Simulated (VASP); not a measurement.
# CdSe (P6_3mc) in VASP: notebook

Runs on CdSe. Level: r2SCAN. Tasks: single point.

Everything below comes from runs of VASP 6.6.1. Logs are shortened: lines on timing, memory, paths and dates and some standing lists are left out, and cuts for length are marked.

**Measured values to compare with.**

A printed reference work, data compilation reports, for a bulk crystal of CdSe at 2 K: band gap 1.841 eV.

The runs below are set against these values where they give the same quantity.

## Step 1: The cell of the first run

Symmetry: P6_3mc, No. 186, hexagonal system. The conventional cell has a = 4.252 Å, b = 4.252 Å, c = 6.932 Å, α = 90.00°, β = 90.00°, γ = 120.00°. Within 3.4 Å of Cd (site symmetry 3m) lie 4 Se at 2.60 to 2.61 Å. Within 3.4 Å of Se (site symmetry 3m) lie 4 Cd at 2.60 to 2.61 Å.

## Step 2: Single point, r2SCAN (27.13 Å³/atom)

File POSCAR:

```
CdSe
1.0
    4.2521253935      0.0000000000      0.0000000000
   -2.1260626967      3.6824486109      0.0000000000
    0.0000000000      0.0000000000      6.9316556360
Cd Se
2 2
Direct
    0.3333333333      0.6666666667      0.0045109626
    0.6666666667      0.3333333333      0.5045109626
    0.3333333333      0.6666666667      0.3804890374
    0.6666666667      0.3333333333      0.8804890374
```

File INCAR.step1:

```
SYSTEM = CdSe
ALGO     = Normal         ! electronic algorithm
EDIFF    = 1E-4           ! SCF threshold, eV
ENCUT    = 520            ! plane-wave cutoff, eV
GGA      = PE             ! functional
ISMEAR   = 0              ! smearing method
LASPH    = .TRUE.         ! aspherical terms in the spheres
LCHARG   = .FALSE.        ! write CHGCAR
LREAL    = .FALSE.        ! projectors in reciprocal space
LWAVE    = .TRUE.         ! write WAVECAR
NBANDS   = 26             ! bands
NELM     = 60             ! most SCF steps
PREC     = Accurate       ! precision mode
SIGMA    = 0.02           ! smearing width, eV
```

File INCAR.step2:

```
SYSTEM = CdSe
ALGO     = Normal         ! electronic algorithm
EDIFF    = 1E-7           ! SCF threshold, eV
ENCUT    = 520            ! plane-wave cutoff, eV
ISIF     = 2              ! what is computed and relaxed
ISMEAR   = 0              ! smearing method
ISTART   = 1            
LASPH    = .TRUE.         ! aspherical terms in the spheres
LCHARG   = .FALSE.        ! write CHGCAR
LMIXTAU  = .TRUE.       
LREAL    = .FALSE.        ! projectors in reciprocal space
LWAVE    = .FALSE.        ! write WAVECAR
METAGGA  = R2SCAN         ! meta-GGA
NBANDS   = 26             ! bands
NELM     = 60             ! most SCF steps
PREC     = Accurate       ! precision mode
SIGMA    = 0.02           ! smearing width, eV
```

File KPOINTS:

```
k-points
0
G
  6 6 4
  0 0 0
```

Potentials or basis: VASP PAW PBE potentials, release 64 (Cd, Se).

Started as:

```sh
> cat potpaw_PBE.64/Cd/POTCAR potpaw_PBE.64/Se/POTCAR > POTCAR
> cp INCAR.step1 INCAR
> mpirun -np 1 vasp_std > vasp.out
> cp INCAR.step2 INCAR
> mpirun -np 1 vasp_std > vasp.out
```

OUTCAR:

```text
SYSTEM = CdSe
   EDIFF = 1E-7
   ENCUT = 520
   ISIF = 2
   ISMEAR = 0
   ISTART = 1
   LASPH = .TRUE.
   LREAL = .FALSE.
   METAGGA = R2SCAN
   NELM = 60
   PREC = Accurate

 ion  position               nearest neighbor table
   1  0.333  0.667  0.005-   4 2.60   4 2.60   4 2.60   3 2.61
   2  0.667  0.333  0.505-   3 2.60   3 2.60   3 2.60   4 2.61
   3  0.333  0.667  0.380-   2 2.60   2 2.60   2 2.60   1 2.61
   4  0.667  0.333  0.880-   1 2.60   1 2.60   1 2.60   2 2.61

  LATTYP: Found a hexagonal cell.
 ALAT       =     4.2521253935
 C/A-ratio  =     1.6301625645

  Lattice vectors:

 A1 = (   4.2521253935,   0.0000000000,   0.0000000000)
 A2 = (  -2.1260626967,   3.6824486109,   0.0000000000)
 A3 = (   0.0000000000,   0.0000000000,   6.9316556360)

Analysis of symmetry for initial positions (statically):
=====================================================================
 Subroutine PRICEL returns:
 Original cell was already a primitive cell.

 Routine SETGRP: Setting up the symmetry group for a
 hexagonal supercell.

 Subroutine GETGRP returns: Found 12 space group operations
 (whereof  6 operations were pure point group operations)
 out of a pool of 24 trial point group operations.

The static configuration has the point symmetry C_3v.
 The point group associated with its full space group is C_6v.

Analysis of symmetry for dynamics (positions and initial velocities):
=====================================================================
 Subroutine PRICEL returns:
 Original cell was already a primitive cell.

 Routine SETGRP: Setting up the symmetry group for a
 hexagonal supercell.

 Subroutine GETGRP returns: Found 12 space group operations
 (whereof  6 operations were pure point group operations)
 out of a pool of 24 trial point group operations.

The dynamic configuration has the point symmetry C_3v.
 The point group associated with its full space group is C_6v.

 Subroutine INISYM returns: Found 12 space group operations
 (whereof  6 operations are pure point group operations),
 and found     1 'primitive' translations

----------------------------------------------------------------------------------------

                                     Primitive cell

  volume of cell :     108.5375

  direct lattice vectors                    reciprocal lattice vectors
     4.252125394  0.000000000  0.000000000     0.235176508  0.135779220  0.000000000
    -2.126062697  3.682448611  0.000000000     0.000000000  0.271558440  0.000000000
     0.000000000  0.000000000  6.931655636     0.000000000  0.000000000  0.144265678

  length of vectors
     4.252125394  4.252125394  6.931655636     0.271558440  0.271558440  0.144265678

  position of ions in fractional coordinates (direct lattice)
     0.333333333  0.666666667  0.004510963
     0.666666667  0.333333333  0.504510963
     0.333333333  0.666666667  0.380489037
     0.666666667  0.333333333  0.880489037

  ion indices of the primitive-cell ions
   primitive index   ion index
                 1           1
                 2           2
                 3           3
                 4           4

----------------------------------------------------------------------------------------

 KPOINTS: k-points

Automatic generation of k-mesh.
 Grid dimensions read from file:
 generate k-points for:    6    6    4

 Generating k-lattice:

  Cartesian coordinates                     Fractional coordinates (reciprocal lattice)
     0.039196085  0.022629870  0.000000000     0.166666667  0.000000000  0.000000000
     0.000000000  0.045259740  0.000000000     0.000000000  0.166666667  0.000000000
     0.000000000  0.000000000  0.036066420     0.000000000  0.000000000  0.250000000

  Length of vectors
     0.045259740  0.045259740  0.036066420

  Shift w.r.t. Gamma in fractional coordinates (k-lattice)
     0.000000000  0.000000000  0.000000000

 Subroutine IBZKPT returns following result:
 ===========================================

 Found     21 irreducible k-points:

 Following reciprocal coordinates:
            Coordinates               Weight
  0.000000  0.000000  0.000000      1.000000
  0.166667  0.000000  0.000000      6.000000
  0.333333  0.000000  0.000000      6.000000
  0.500000  0.000000  0.000000      3.000000
  0.166667  0.166667  0.000000      6.000000
  0.333333  0.166667  0.000000     12.000000
[... 13 lines left out ...]
  0.333333  0.166667  0.500000     12.000000
  0.333333  0.333333  0.500000      2.000000
   k-points           NKPTS =     21   k-points in BZ     NKDIM =     21   number of bands    NBANDS=     26
   number of dos      NEDOS =    301   number of ions     NIONS =      4
   total plane-waves  NPLWV =  55296
   dimension x,y,z NGX =    32 NGY =   32 NGZ =   54
   dimension x,y,z NGXF=    64 NGYF=   64 NGZF=  108
   ions per type =               2   2
   NGX,Y,Z   is equivalent  to a cutoff of  12.51, 12.51, 12.95 a.u.
   NGXF,Y,Z  is equivalent  to a cutoff of  25.02, 25.02, 25.90 a.u.
 SYSTEM =  CdSe
   PREC   = accura    normal or accurate (medium, high low for compatibility)
   ISTART =      1    job   : 0-new  1-cont  2-samecut
   ICHARG =      0    charge: 1-file 2-atom 10-const
   ISPIN  =      1    spin polarized calculation?
   LNONCOLLINEAR =      F non collinear calculations
   LSORBIT =      F    spin-orbit coupling
   LASPH  =      T    aspherical Exc in radial PAW
   ENCUT  =  520.0 eV  38.22 Ry    6.18 a.u.   7.91  7.91 12.89*2*pi/ulx,y,z
   NELM   =     60;   NELMIN=  2; NELMDL=  0     # of ELM steps
   EDIFF  = 0.1E-06   stopping-criterion for ELM
   LREAL  =      F    real-space projection
   EDIFFG = 0.1E-05   stopping-criterion for IOM
   NSW    =      0    number of steps for IOM
   IBRION =     -1    ionic relax: 0-MD 1-quasi-New 2-CG
   NFREE  =      0    steps in history (QN), initial steepest desc. (CG)
   ISIF   =      2    stress and relaxation
   ISYM   =      2    0-nonsym 1-usesym 2-fastsym
   POTIM  = 0.5000    time-step for ionic-motion
   TEBEG  =    0.0;   TEEND  =   0.0 temperature during run
   PSTRESS=    0.0 pullay stress
   NELECT =      36.0000    total number of electrons
   NUPDOWN=      -1.0000    fix difference up-down
   EMIN   =  10.00;   EMAX   =-10.00  energy-range for DOS
   EFERMI =   0.00;   METHOD = LEGACY
   ISMEAR =     0;   SIGMA  =   0.02  broadening in eV -4-tet -1-fermi 0-gaus
   EFERMI_NEDOS =   21; number of points for ismear=-14 and -15
   IALGO  =     38    algorithm
   IMIX   =      4    mixing-type and parameters
     AMIX     =   0.40;   BMIX     =  1.00
     AMIX_MAG =   1.60;   BMIX_MAG =  1.00
  volume/ion in A,a.u.               =      27.13       183.11
  Fermi-wavevector in a.u.,A,eV,Ry     =   1.133224  2.141483 17.472555  1.284197
  Thomas-Fermi vector in A             =   2.269926
   LORBIT       =      0    0 simple, 1 ext, 2 COOP (PROOUT), +10 PAW based schemes
   METAGGA = R2SCAN    functional components
   LHFCALC =     F    Hartree Fock is set to
   AEXX    =    0.0000 exact exchange contribution
   IVDW    =     0    specifies the selected vdW correction
   LEPSILON=     F    determine dielectric tensor
   LRPA    =     F    only Hartree local field effects (RPA)
 non-spin polarized calculation
 Gauss-broadening in eV      SIGMA  =   0.02
  energy-cutoff  :      520.00
  volume of cell :      108.54
 maximum number of plane-waves:      2952
 NGX is ok and might be reduce to    32

 number of electron      36.0000010 magnetization

 Free energy of the ion-electron system (eV)
  ---------------------------------------------------
  ext. energy  EPLUGINS =         0.00000000
  ---------------------------------------------------
  free energy    TOTEN  =       -71.74241709 eV

  energy without entropy =      -71.74241709  energy(sigma->0) =      -71.74241709

 E-fermi :   1.0529     XC(G=0):  -9.5949

 val. band max:        0.9422716420   @ k =   0.0000   0.0000   0.0000
 cond. band min:       2.1853092873   @ k =   0.0000   0.0000   0.0000
 fundamental gap:      1.2430376452
 Fermi energy:         1.0528803856

 k-point     1 :       0.0000    0.0000    0.0000
  band No.  band energies     occupation
      1     -12.3020      2.00000
      2     -11.8828      2.00000
      3      -7.3433      2.00000
      4      -7.3364      2.00000
      5      -7.3364      2.00000
      6      -7.2549      2.00000
[... 18 lines left out ...]
     25       8.5582      0.00000
     26       9.2432      0.00000

 k-point     2 :       0.1667    0.0000    0.0000
  band No.  band energies     occupation
      1     -12.2104      2.00000
      2     -11.8420      2.00000
      3      -7.3140      2.00000
      4      -7.3029      2.00000
      5      -7.2641      2.00000
      6      -7.2097      2.00000
[... 18 lines left out ...]
     25       8.6979      0.00000
     26       9.2396      0.00000

 k-point     3 :       0.3333    0.0000    0.0000
  band No.  band energies     occupation
      1     -12.0107      2.00000
      2     -11.7734      2.00000
      3      -7.2630      2.00000
      4      -7.2490      2.00000
      5      -7.1279      2.00000
      6      -7.1130      2.00000
[... 18 lines left out ...]
     25       9.3132      0.00000
     26       9.9783      0.00000

 k-point     4 :       0.5000    0.0000    0.0000
  band No.  band energies     occupation
      1     -11.8909      2.00000
      2     -11.7575      2.00000
      3      -7.2458      2.00000
      4      -7.2305      2.00000
      5      -7.0683      2.00000
      6      -7.0502      2.00000
[... 18 lines left out ...]
     25       9.4804      0.00000
     26      11.4084      0.00000
[... 409 lines left out ...]
      1     -11.9200      2.00000
      2     -11.9200      2.00000
      3      -7.2203      2.00000
      4      -7.2203      2.00000
      5      -7.1950      2.00000
      6      -7.1950      2.00000
[... 18 lines left out ...]
     25       9.0442      0.00000
     26       9.0442      0.00000

 k-point    20 :       0.3333    0.1667    0.5000
  band No.  band energies     occupation
      1     -11.8169      2.00000
      2     -11.8169      2.00000
      3      -7.1898      2.00000
      4      -7.1898      2.00000
      5      -7.1522      2.00000
      6      -7.1522      2.00000
[... 18 lines left out ...]
     25       9.5669      0.00000
     26       9.5669      0.00000

 k-point    21 :       0.3333    0.3333    0.5000
  band No.  band energies     occupation
      1     -11.7835      2.00000
      2     -11.7835      2.00000
      3      -7.1639      2.00000
      4      -7.1639      2.00000
      5      -7.1504      2.00000
      6      -7.1504      2.00000
[... 18 lines left out ...]
     25      10.3207      0.00000
     26      10.3207      0.00000

------------------------ aborting loop because EDIFF is reached ----------------------------------------

  FORCE on cell =-STRESS in cart. coord.  units (eV):
  Direction    XX          YY          ZZ          XY          YZ          ZX
  --------------------------------------------------------------------------------------
  -------------------------------------------------------------------------------------
  Total        2.6964242      2.6964242      2.7135804      0.0000000      0.0000000     -0.0000000
  in kB       39.8032977     39.8032977     40.0565493      0.0000000      0.0000000     -0.0000000
  external PRESSURE =      39.8877149 kB  Pullay stress =       0.0000000 kB

 VOLUME and BASIS-vectors are now :
 -----------------------------------------------------------------------------
  energy-cutoff  :      520.00
  volume of cell :      108.54
      direct lattice vectors                 reciprocal lattice vectors
     4.252125394  0.000000000  0.000000000     0.235176508  0.135779220  0.000000000
    -2.126062697  3.682448611  0.000000000     0.000000000  0.271558440  0.000000000
     0.000000000  0.000000000  6.931655636     0.000000000  0.000000000  0.144265678

 POSITION                                       TOTAL-FORCE (eV/Angst)
 -----------------------------------------------------------------------------------
     -0.00000      2.45497      0.03127        -0.000000     -0.000000      0.008030
      2.12606      1.22748      3.49710         0.000000      0.000000      0.008030
     -0.00000      2.45497      2.63742         0.000000      0.000000     -0.008030
      2.12606      1.22748      6.10325        -0.000000      0.000000     -0.008030
 -----------------------------------------------------------------------------------
    total drift:                               -0.000000      0.000000      0.002427

  FREE ENERGIE OF THE ION-ELECTRON SYSTEM (eV)
  ---------------------------------------------------
  free  energy   TOTEN  =       -71.7424170886 eV

  energy  without entropy=      -71.7424170886  energy(sigma->0) =      -71.74241709
```

Run time: 97 s. Hardware: 1 thread of Intel Xeon 6975P-C (Granite Rapids), shared host; peak memory 0.26 GiB.

What came out:

```
Free energy            : -71.7424 eV
Pressure               : 4.0 GPa
Largest force          : 0.008 eV/Å
Band gap on the k mesh : 1.24 eV
```

Forces in eV/Å, atoms in the order of the input:
```
Cd   0.000  0.000  0.008
Cd   0.000  0.000  0.008
Se   0.000  0.000 -0.008
Se   0.000  0.000 -0.008
```

Levels at points of the mesh, in eV from the valence-band top:
| k point | band 15 | band 16 | band 17 | band 18 | band 19 | band 20 | band 21 | band 22 |
| --- | --- | --- | --- | --- | --- | --- | --- | --- |
| (0.00, 0.00, 0.00) | -0.83 | -0.05 | 0.00 | 0.00 | 1.24 | 2.71 | 6.37 | 6.37 |
| (0.50, 0.00, 0.00) | -2.86 | -2.02 | -1.44 | -0.82 | 3.70 | 3.76 | 5.07 | 6.79 |
| (0.00, 0.00, 0.50) | -0.43 | -0.43 | -0.43 | -0.43 | 2.91 | 2.91 | 6.37 | 6.37 |
| (0.50, 0.00, 0.50) | -1.47 | -1.47 | -1.47 | -1.47 | 3.36 | 3.36 | 5.28 | 5.28 |

Caveat: the cell stands under pressure; the PAW data sets were made with another functional, which shifts forces and pressure a little.

(Part 1 of 3 ends here.)
